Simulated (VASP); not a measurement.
Here is a VASP 6.6.1 calculation.

The input INCAR:

```
ALGO     = Normal         # electronic algorithm
EDIFF    = 1E-7           # SCF threshold, eV
ENCUT    = 520            # plane-wave cutoff, eV
GGA      = PE             # functional
ISIF     = 2              # what is computed and relaxed
ISMEAR   = -1             # smearing method
LASPH    = T              # aspherical terms in the spheres
LCHARG   = F              # write CHGCAR
LREAL    = F              # projectors in reciprocal space
LWAVE    = F              # write WAVECAR
NBANDS   = 22             # bands
NELM     = 100            # most SCF steps
PREC     = Accurate       # precision mode
SIGMA    = 0.05           # smearing width, eV
```

File KPOINTS:

```
k-points
0
Gamma
  6 6 6
```

File POSCAR:

```
YPt2
1.0
    0.0000000000      4.0152908900      4.0152908900
    4.0152908900      0.0000000000      4.0152908900
    4.0152908900      4.0152908900      0.0000000000
Y Pt
1 2
Direct
    0.5000000000      0.5000000000      0.5000000000
    0.0000000000      0.0000000000      0.0000000000
    0.7500000000      0.7500000000      0.7500000000
```

Potentials or basis: VASP PAW PBE potentials, release 64 (Y_sv, Pt).

Run with:

```bash
$ cat potpaw_PBE.64/Y_sv/POTCAR potpaw_PBE.64/Pt/POTCAR > POTCAR
$ mpirun -np 1 vasp_std > vasp.out
```

Problem. What does it give for the band gap on the k mesh?

Solution. None (metal or under the smearing width).

Problem. Estimate the pressure.

Solution. -15.4 GPa.

Caveat: so large a pressure means that the cell lies far from this level's equilibrium, or that cutoff or potentials fall short. Spin-orbit coupling is left out, which matters for the levels of Pt.

Time and hardware: the PBE single point behind this (3 atoms in its input) took 68 s on one MPI rank of Intel Xeon Platinum 8259CL (Skylake/Cascade Lake). The host was shared with other jobs.
